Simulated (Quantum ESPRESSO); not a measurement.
# SiC (Moissanite 3C): modes at Γ and the response to a field, part 4 of 5

Which modes does SiC (Moissanite 3C) have at the zone centre?

Quantum ESPRESSO 7.5; DFT PBE, scalar-relativistic, plane waves, PseudoDojo norm-conserving pseudopotentials.

So far. Step 6 (Modes with the sum rule): The rule moves no optical mode by more than 0.1 cm⁻¹. Step 8 (The LO-TO splitting (1 0 0)): The field moves one mode, from 777 to 945 cm⁻¹; the others stay.

### 10. Linear response at Γ, volume × 0.94

It starts from a fresh copy of the ground state of step 9.

ph.in

```
phonons
 &inputph
    prefix='x',
    outdir='./tmp',
    fildyn='s.dyn',
    tr2_ph=1.0d-18,
    epsil=.true.,
 /
0.000000000000 0.000000000000 0.000000000000
```

On the command line:

```
> OMP_NUM_THREADS=1 mpirun -n 4 ph.x -nk 4 -in ph.in > ph.out
```

The log of the run:

```text
[banners, grids, parts of the stress and lines that vanish by symmetry left out]
[banner, memory and clock lines left out]
Program PHONON v.7.5

     ./tmp/x.save/

     IMPORTANT: XC functional enforced from input :
     Exchange-correlation= PBE
                           (   1   4   3   4   0   0   0)
     Any further DFT definition will be discarded
     Please, verify this is what you really want

     G-vector sticks info

     Reading collected, re-writing distributed wavefunctions in ./tmp/

     Number and degeneracy of irreps per q-point
       N         xq(1)         xq(2)         xq(3)   N irreps
       1   0.000000000   0.000000000   0.000000000       2
        3   3

     Calculation of q =    0.0000000   0.0000000   0.0000000

     phonons

     bravais-lattice index     =            2
     lattice parameter (alat)  =       8.1078  a.u.
     unit-cell volume          =     133.2432 (a.u.)^3
     number of atoms/cell      =            2
     number of atomic types    =            2
     kinetic-energy cut-off    =      90.0000  Ry
     charge density cut-off    =     360.0000  Ry
     convergence threshold     =      1.0E-18
     beta                      =       0.7000
     number of iterations used =            4
     Exchange-correlation= PBE
                           (   1   4   3   4   0   0   0)

     celldm(1)=    8.10777  celldm(2)=    0.00000  celldm(3)=    0.00000
     celldm(4)=    0.00000  celldm(5)=    0.00000  celldm(6)=    0.00000

     crystal axes: (cart. coord. in units of alat)
               a(1) = ( -0.5000  0.0000  0.5000 )
               a(2) = (  0.0000  0.5000  0.5000 )
               a(3) = ( -0.5000  0.5000  0.0000 )

     reciprocal axes: (cart. coord. in units 2 pi/alat)
               b(1) = ( -1.0000 -1.0000  1.0000 )
               b(2) = (  1.0000  1.0000  1.0000 )
               b(3) = ( -1.0000  1.0000 -1.0000 )

     Atoms inside the unit cell:

     Cartesian axes

     site n.  atom      mass           positions (alat units)
        1  Si     28.0850   tau(    1) = (    0.00000    0.00000    0.00000  )
        2  C      12.0110   tau(    2) = (   -0.25000    0.25000    0.25000  )

     Computing dynamical matrix for
                    q = (   0.0000000   0.0000000   0.0000000 )

     25 Sym.Ops. (with q -> -q+G )

     G cutoff =  599.4406  (  15353 G-vectors)     FFT grid: ( 36, 36, 36)
     number of k points=    72
                       cart. coord. in units 2pi/alat
        k(    1) = (   0.0000000   0.0000000   0.0000000), wk =   0.0011574
        k(    2) = (  -0.0833333   0.0833333  -0.0833333), wk =   0.0092593
        k(    3) = (  -0.1666667   0.1666667  -0.1666667), wk =   0.0092593
        [... further k-points left out ...]

     PseudoPot. # 1 for Si read from file:
     ./pseudo/Si.upf
     Pseudo is Norm-conserving + core correction, Zval =  4.0
     Using radial grid of 1510 points,  6 beta functions with:
                l(1) =   0
                l(2) =   0
                l(3) =   1
                l(4) =   1
                l(5) =   2
                l(6) =   2

     PseudoPot. # 2 for C  read from file:
     ./pseudo/C.upf
     Pseudo is Norm-conserving + core correction, Zval =  4.0
     Using radial grid of 1248 points,  4 beta functions with:
                l(1) =   0
                l(2) =   0
                l(3) =   1
                l(4) =   1

     Mode symmetry, T_d (-43m)  point group:

     Electric field:
     Dielectric constant
     Born effective charges as d Force / d E

     Atomic displacements:
     There are    2 irreducible representations

     Representation     1      3 modes -  To be done

     Representation     2      3 modes -  To be done

     Alpha used in Ewald sum =   2.8000

     Electric Fields Calculation

      iter #   1   av.it.:   6.4
      thresh= 1.000E-02 alpha_mix =  0.700 |ddv_scf|^2 =  3.419E-08

      iter #   2   av.it.:  11.5
      thresh= 1.849E-05 alpha_mix =  0.700 |ddv_scf|^2 =  7.530E-10

      iter #   3   av.it.:  11.4
      thresh= 2.744E-06 alpha_mix =  0.700 |ddv_scf|^2 =  6.751E-11

      iter #   4   av.it.:  11.4
      thresh= 8.216E-07 alpha_mix =  0.700 |ddv_scf|^2 =  5.884E-13

      iter #   5   av.it.:  11.5
      thresh= 7.670E-08 alpha_mix =  0.700 |ddv_scf|^2 =  3.463E-15

      iter #   6   av.it.:  11.6
      thresh= 5.885E-09 alpha_mix =  0.700 |ddv_scf|^2 =  7.415E-17

      iter #   7   av.it.:  11.6
      thresh= 8.611E-10 alpha_mix =  0.700 |ddv_scf|^2 =  8.896E-19

     End of electric fields calculation

          Dielectric constant in cartesian axis

          (       6.809438249      -0.000000000       0.000000000 )
          (      -0.000000000       6.809438249       0.000000000 )
          (       0.000000000       0.000000000       6.809438249 )

          Effective charges (d Force / dE) in cartesian axis without acoustic sum rule applied (asr)

           atom    1  Si    Mean Z*:        2.73317
      Ex  (        2.73317        0.00000        0.00000 )
      Ey  (        0.00000        2.73317       -0.00000 )
      Ez  (        0.00000       -0.00000        2.73317 )
           atom    2  C     Mean Z*:       -2.73464
      Ex  (       -2.73464        0.00000        0.00000 )
      Ey  (        0.00000       -2.73464       -0.00000 )
      Ez  (       -0.00000       -0.00000       -2.73464 )

          Effective charges Sum: Mean:       -0.00148
             -0.00148        0.00000        0.00000
              0.00000       -0.00148       -0.00000
              0.00000       -0.00000       -0.00148

          Effective charges (d Force / dE) in cartesian axis with asr applied:
           atom    1  Si    Mean Z*:        2.73391
      E*x (        2.73391        0.00000        0.00000 )
      E*y (       -0.00000        2.73391        0.00000 )
      E*z (        0.00000        0.00000        2.73391 )
           atom    2  C     Mean Z*:       -2.73391
      E*x (       -2.73391       -0.00000       -0.00000 )
      E*y (        0.00000       -2.73391       -0.00000 )
      E*z (       -0.00000       -0.00000       -2.73391 )

     Representation #   1 modes #   1   2   3

     Self-consistent Calculation

      iter #   1   av.it.:   7.2
      thresh= 1.000E-02 alpha_mix =  0.700 |ddv_scf|^2 =  2.101E-07

      iter #   2   av.it.:  11.7
      thresh= 4.584E-05 alpha_mix =  0.700 |ddv_scf|^2 =  1.997E-09

      iter #   3   av.it.:  11.7
      thresh= 4.469E-06 alpha_mix =  0.700 |ddv_scf|^2 =  6.997E-11

      iter #   4   av.it.:  11.8
      thresh= 8.365E-07 alpha_mix =  0.700 |ddv_scf|^2 =  3.260E-13

      iter #   5   av.it.:  11.2
      thresh= 5.710E-08 alpha_mix =  0.700 |ddv_scf|^2 =  6.701E-15

      iter #   6   av.it.:  11.6
      thresh= 8.186E-09 alpha_mix =  0.700 |ddv_scf|^2 =  5.368E-17

      iter #   7   av.it.:  11.3
      thresh= 7.327E-10 alpha_mix =  0.700 |ddv_scf|^2 =  1.075E-18

      iter #   8   av.it.:  11.0
      thresh= 1.037E-10 alpha_mix =  0.700 |ddv_scf|^2 =  2.435E-20

     End of self-consistent calculation

     Convergence has been achieved

     Representation #   2 modes #   4   5   6

     Self-consistent Calculation

      iter #   1   av.it.:   5.9
      thresh= 1.000E-02 alpha_mix =  0.700 |ddv_scf|^2 =  5.822E-09

      iter #   2   av.it.:  11.7
      thresh= 7.630E-06 alpha_mix =  0.700 |ddv_scf|^2 =  3.158E-10

      iter #   3   av.it.:  11.6
      thresh= 1.777E-06 alpha_mix =  0.700 |ddv_scf|^2 =  1.063E-11

      iter #   4   av.it.:  11.8
      thresh= 3.260E-07 alpha_mix =  0.700 |ddv_scf|^2 =  6.278E-14

      iter #   5   av.it.:  11.9
      thresh= 2.506E-08 alpha_mix =  0.700 |ddv_scf|^2 =  2.364E-15

      iter #   6   av.it.:  11.9
      thresh= 4.862E-09 alpha_mix =  0.700 |ddv_scf|^2 =  1.331E-17

      iter #   7   av.it.:  11.3
      thresh= 3.648E-10 alpha_mix =  0.700 |ddv_scf|^2 =  5.226E-19

     End of self-consistent calculation

     Convergence has been achieved

     Number of q in the star =    1
     List of q in the star:
          1   0.000000000   0.000000000   0.000000000

          Dielectric constant in cartesian axis

          (       6.809438249      -0.000000000       0.000000000 )
          (      -0.000000000       6.809438249       0.000000000 )
          (       0.000000000       0.000000000       6.809438249 )

          Effective charges (d Force / dE) in cartesian axis without acoustic sum rule applied (asr)

           atom    1  Si    Mean Z*:        2.73317
      Ex  (        2.73317        0.00000        0.00000 )
      Ey  (        0.00000        2.73317       -0.00000 )
      Ez  (        0.00000       -0.00000        2.73317 )
           atom    2  C     Mean Z*:       -2.73464
      Ex  (       -2.73464        0.00000        0.00000 )
      Ey  (        0.00000       -2.73464       -0.00000 )
      Ez  (       -0.00000       -0.00000       -2.73464 )

          Effective charges Sum: Mean:       -0.00148
             -0.00148        0.00000        0.00000
              0.00000       -0.00148       -0.00000
              0.00000       -0.00000       -0.00148

          Effective charges (d Force / dE) in cartesian axis with asr applied:
           atom    1  Si    Mean Z*:        2.73391
      E*x (        2.73391        0.00000        0.00000 )
      E*y (       -0.00000        2.73391        0.00000 )
      E*z (        0.00000        0.00000        2.73391 )
           atom    2  C     Mean Z*:       -2.73391
      E*x (       -2.73391       -0.00000       -0.00000 )
      E*y (        0.00000       -2.73391       -0.00000 )
      E*z (       -0.00000       -0.00000       -2.73391 )

     Diagonalizing the dynamical matrix

     q = (    0.000000000   0.000000000   0.000000000 )

 **************************************************************************
     freq (    1) =      -0.027822 [THz] =      -0.928058 [cm-1]
     freq (    2) =      -0.027822 [THz] =      -0.928058 [cm-1]
     freq (    3) =      -0.027822 [THz] =      -0.928058 [cm-1]
     freq (    4) =      24.965085 [THz] =     832.745602 [cm-1]
     freq (    5) =      24.965085 [THz] =     832.745602 [cm-1]
     freq (    6) =      24.965085 [THz] =     832.745602 [cm-1]
 **************************************************************************

     Mode symmetry, T_d (-43m)  point group:

     freq (   1-   3) =         -0.9  [cm-1]   --> T_2  G_15 P_4   I+R
     freq (   4-   6) =        832.7  [cm-1]   --> T_2  G_15 P_4   I+R
```

Wall time 35 s (4 MPI ranks of Intel Xeon 6975P-C (Granite Rapids), shared host); 2.3 min of CPU time.

Read from the output:

| Property | Result |
| --- | --- |
| miss of the charge sum rule | 0.001470 e |
| largest acoustic frequency at the zone centre before the sum rule | -0.93 cm⁻¹ |
| highest optical zone-centre mode (no LO-TO term) | 832.8 cm⁻¹ |
| lowest optical zone-centre mode | 832.8 cm⁻¹ |
| mean high-frequency dielectric constant | 6.809 |
| largest Born charge in size (third of the trace) | 2.735 e |

Born charge (rows field, columns displacement), before the sum rule (e), principal values of the symmetric part by kind of site:

| atom | atoms with these values | low | middle | high | mean |
| --- | --- | --- | --- | --- | --- |
| Si1 | 1 | 2.73 | 2.73 | 2.73 | 2.73 |
| C2 | 1 | -2.73 | -2.73 | -2.73 | -2.73 |

In full for Si1:

```
2.73 0.00 0.00
0.00 2.73 0.00
0.00 0.00 2.73
```

High-frequency dielectric tensor:

```
6.81 0.00 0.00
0.00 6.81 0.00
0.00 0.00 6.81
```

The highest optical mode without the LO-TO term lies at 832.8 cm⁻¹.

### 11. Self-consistent run for the response, volume × 0.97

scf.in

```
 &control
    calculation='scf',
    prefix='x',
    outdir='./tmp',
    pseudo_dir='./pseudo',
    tprnfor=.true.,
    tstress=.true.,
 /
 &system
    ibrav=2,
    celldm(1)=8.19312608,
    nat=2,
    ntyp=2,
    ecutwfc=90.0,
    occupations='fixed',
    nbnd=6,
 /
 &electrons
    conv_thr=1.0d-12,
    mixing_beta=0.7,
    electron_maxstep=100,
 /
ATOMIC_SPECIES
 Si     28.0850  Si.upf
 C      12.0110  C.upf
ATOMIC_POSITIONS crystal
 Si     0.000000000   0.000000000   0.000000000
 C      0.250000000   0.250000000   0.250000000
K_POINTS automatic
 12 12 12 0 0 0
```

On the command line:

```
> OMP_NUM_THREADS=1 mpirun -n 4 pw.x -nk 4 -in scf.in > scf.out
```

The log of the run:

```text
[banners, grids, parts of the stress and lines that vanish by symmetry left out]
[banner, memory and clock lines left out]
Program PWSCF v.7.5

[...]
kinetic-energy cutoff     =      90.0000  Ry
     charge density cutoff     =     360.0000  Ry
     scf convergence threshold =      1.0E-12
[...]
Exchange-correlation= PBE
                           (   1   4   3   4   0   0   0)
[...]
24 Sym. Ops. (no inversion) found
[...]
number of k points=    72
[...]
End of self-consistent calculation
[...]
highest occupied, lowest unoccupied level (ev):     9.6898   11.0385
!    total energy              =     -20.53939303 Ry
[...]
convergence has been achieved in  13 iterations
[...]
atom    1 type  1   force =     0.00000000   -0.00000000    0.00000000
     atom    2 type  2   force =     0.00000000    0.00000000    0.00000000
     Total force =     0.000000     Total SCF correction =     0.000000
[...]
total   stress  (Ry/bohr**3)                   (kbar)     P=       68.46
[...]
XML data file, charge density, pseudopotentials, collected wavefunctions
```

Wall time 5.1 s (4 MPI ranks); 19 s of CPU time.

This step gave:

```yaml
volume_per_atom: 10.19 Å³
pressure: 6.846 GPa
gap_on_the_k_mesh: 1.349 eV
```

### 12. Linear response at Γ, volume × 0.97

It starts from a fresh copy of the ground state of step 11.

ph.in is that of step 10.

On the command line:

```
> OMP_NUM_THREADS=1 mpirun -n 4 ph.x -nk 4 -in ph.in > ph.out
```

The log of the run:

```text
[banners, grids, parts of the stress and lines that vanish by symmetry left out]
[banner, memory and clock lines left out]
Program PHONON v.7.5

[...]
Exchange-correlation= PBE
                           (   1   4   3   4   0   0   0)
[...]
kinetic-energy cut-off    =      90.0000  Ry
     charge density cut-off    =     360.0000  Ry
     convergence threshold     =      1.0E-18
[...]
Exchange-correlation= PBE
                           (   1   4   3   4   0   0   0)
[...]
q = (   0.0000000   0.0000000   0.0000000 )
     25 Sym.Ops. (with q -> -q+G )
     G cutoff =  612.1277  (  16049 G-vectors)     FFT grid: ( 36, 36, 36)
     number of k points=    72
[...]
Mode symmetry, T_d (-43m)  point group:
[...]
Dielectric constant
[...]
End of electric fields calculation
          Dielectric constant in cartesian axis
          (       6.883730406      -0.000000000      -0.000000000 )
[...]
Ey  (        0.00000        2.71117        0.00000 )
      Ez  (        0.00000       -0.00000        2.71117 )
           atom    2  C     Mean Z*:       -2.71258
      Ex  (       -2.71258        0.00000       -0.00000 )
      Ey  (       -0.00000       -2.71258        0.00000 )
      Ez  (       -0.00000        0.00000       -2.71258 )
          Effective charges Sum: Mean:       -0.00141
[...]
Effective charges (d Force / dE) in cartesian axis with asr applied:
           atom    1  Si    Mean Z*:        2.71188
[...]
atom    2  C     Mean Z*:       -2.71188
[...]
q = (    0.000000000   0.000000000   0.000000000 )
[...]
freq (    1) =      -0.078424 [THz] =      -2.615954 [cm-1]
     freq (    2) =      -0.078424 [THz] =      -2.615954 [cm-1]
     freq (    3) =      -0.078424 [THz] =      -2.615954 [cm-1]
     freq (    4) =      24.103079 [THz] =     803.992183 [cm-1]
     freq (    5) =      24.103079 [THz] =     803.992183 [cm-1]
     freq (    6) =      24.103079 [THz] =     803.992183 [cm-1]
[...]
Mode symmetry, T_d (-43m)  point group:
     freq (   1-   3) =         -2.6  [cm-1]   --> T_2  G_15 P_4   I+R
     freq (   4-   6) =        804.0  [cm-1]   --> T_2  G_15 P_4   I+R
```

Run time: 39 s. Hardware: 4 MPI ranks.

This step gave:

```yaml
miss_of_the_charge_sum_rule: 0.001410 e
largest_acoustic_frequency_at_the_zone_centre_before_the_sum_rule: -2.62 cm⁻¹
highest_optical_zone_centre_mode_no_lo_to_term: 804.0 cm⁻¹
lowest_optical_zone_centre_mode: 804.0 cm⁻¹
mean_high_frequency_dielectric_constant: 6.884
largest_born_charge_in_size_third_of_the_trace: 2.713 e
```

Born charge (rows field, columns displacement), before the sum rule (e), principal values of the symmetric part by kind of site:

| atom | atoms with these values | low | middle | high | mean |
| --- | --- | --- | --- | --- | --- |
| Si1 | 1 | 2.71 | 2.71 | 2.71 | 2.71 |
| C2 | 1 | -2.71 | -2.71 | -2.71 | -2.71 |

In full for Si1:

```
2.71 0.00 0.00
0.00 2.71 0.00
0.00 0.00 2.71
```

The highest optical mode without the LO-TO term lies at 804.0 cm⁻¹, -28.8 from the run before.

### 13. Self-consistent run for the response, volume × 1.03

scf.in: that of step 11 with these lines changed.

```diff
@@ -10,3 +10,3 @@
     ibrav=2,
-    celldm(1)=8.19312608,
+    celldm(1)=8.35868839,
     nat=2,
```

On the command line:

```
> OMP_NUM_THREADS=1 mpirun -n 4 pw.x -nk 4 -in scf.in > scf.out
```

The log of the run:

```text
[banners, grids, parts of the stress and lines that vanish by symmetry left out]
[banner, memory and clock lines left out]
Program PWSCF v.7.5

[...]
kinetic-energy cutoff     =      90.0000  Ry
     charge density cutoff     =     360.0000  Ry
     scf convergence threshold =      1.0E-12
[...]
Exchange-correlation= PBE
                           (   1   4   3   4   0   0   0)
[...]
24 Sym. Ops. (no inversion) found
[...]
number of k points=    72
[...]
c_bands:  1 eigenvalues not converged
[...]
End of self-consistent calculation
[...]
highest occupied, lowest unoccupied level (ev):     8.9428   10.3442
!    total energy              =     -20.53948843 Ry
[...]
convergence has been achieved in  19 iterations
[...]
atom    1 type  1   force =     0.00000000    0.00000000    0.00000000
     atom    2 type  2   force =     0.00000000    0.00000000    0.00000000
     Total force =     0.000000     Total SCF correction =     0.000000
[...]
total   stress  (Ry/bohr**3)                   (kbar)     P=      -59.02
[...]
XML data file, charge density, pseudopotentials, collected wavefunctions
```

The job ended after 5.4 s (4 MPI ranks; 21 s of CPU time).

Read from the output:

```yaml
volume_per_atom: 10.82 Å³
pressure: -5.902 GPa
gap_on_the_k_mesh: 1.401 eV
```

### 14. Linear response at Γ, volume × 1.03

It starts from a fresh copy of the ground state of step 13.

ph.in is that of step 12.

On the command line:

```
> OMP_NUM_THREADS=1 mpirun -n 4 ph.x -nk 4 -in ph.in > ph.out
```

The log of the run:

```text
[banners, grids, parts of the stress and lines that vanish by symmetry left out]
[banner, memory and clock lines left out]
Program PHONON v.7.5

[...]
Exchange-correlation= PBE
                           (   1   4   3   4   0   0   0)
[...]
kinetic-energy cut-off    =      90.0000  Ry
     charge density cut-off    =     360.0000  Ry
     convergence threshold     =      1.0E-18
[...]
Exchange-correlation= PBE
                           (   1   4   3   4   0   0   0)
[...]
q = (   0.0000000   0.0000000   0.0000000 )
     25 Sym.Ops. (with q -> -q+G )
     G cutoff =  637.1168  (  16865 G-vectors)     FFT grid: ( 36, 36, 36)
     number of k points=    72
[...]
Mode symmetry, T_d (-43m)  point group:
[...]
Dielectric constant
[...]
End of electric fields calculation
          Dielectric constant in cartesian axis
          (       7.053184742       0.000000000       0.000000000 )
[...]
Ey  (        0.00000        2.66703        0.00000 )
      Ez  (        0.00000        0.00000        2.66703 )
           atom    2  C     Mean Z*:       -2.66837
      Ex  (       -2.66837        0.00000       -0.00000 )
      Ey  (        0.00000       -2.66837       -0.00000 )
      Ez  (       -0.00000       -0.00000       -2.66837 )
          Effective charges Sum: Mean:       -0.00134
[...]
Effective charges (d Force / dE) in cartesian axis with asr applied:
           atom    1  Si    Mean Z*:        2.66770
[...]
atom    2  C     Mean Z*:       -2.66770
[...]
q = (    0.000000000   0.000000000   0.000000000 )
[...]
freq (    1) =      -0.039737 [THz] =      -1.325482 [cm-1]
     freq (    2) =      -0.039737 [THz] =      -1.325482 [cm-1]
     freq (    3) =      -0.039737 [THz] =      -1.325482 [cm-1]
     freq (    4) =      22.534547 [THz] =     751.671565 [cm-1]
     freq (    5) =      22.534547 [THz] =     751.671565 [cm-1]
     freq (    6) =      22.534547 [THz] =     751.671565 [cm-1]
[...]
Mode symmetry, T_d (-43m)  point group:
     freq (   1-   3) =         -1.3  [cm-1]   --> T_2  G_15 P_4   I+R
     freq (   4-   6) =        751.7  [cm-1]   --> T_2  G_15 P_4   I+R
```

Elapsed: 38 s, on 4 MPI ranks; 2.5 min of CPU time.

Read from the output:

| Property | Result |
| --- | --- |
| miss of the charge sum rule | 0.001340 e |
| largest acoustic frequency at the zone centre before the sum rule | -1.33 cm⁻¹ |
| highest optical zone-centre mode (no LO-TO term) | 751.7 cm⁻¹ |
| lowest optical zone-centre mode | 751.7 cm⁻¹ |
| mean high-frequency dielectric constant | 7.053 |
| largest Born charge in size (third of the trace) | 2.668 e |

Born charge (rows field, columns displacement), before the sum rule (e), principal values of the symmetric part by kind of site:

```
atom  atoms with these values    low  middle   high   mean
 Si1                        1   2.67    2.67   2.67   2.67
  C2                        1  -2.67   -2.67  -2.67  -2.67
```

In full for C2:

```
-2.67  0.00  0.00
 0.00 -2.67  0.00
 0.00  0.00 -2.67
```

The highest optical mode without the LO-TO term lies at 751.7 cm⁻¹, -52.3 from the run before.

[end of part 4 of 5]

[Host names and launcher messages were left out of these logs when they were recorded.]

[Logs are printed without paths, hosts, clocks, repeated set-up lines and the standing remarks that a program may print on its own settings, such as how far it seeks lower states.]

[Hosts, paths, dates, database ids (printed as entryN), source tags and the programs' standing remarks are cut or masked in the printed files.]
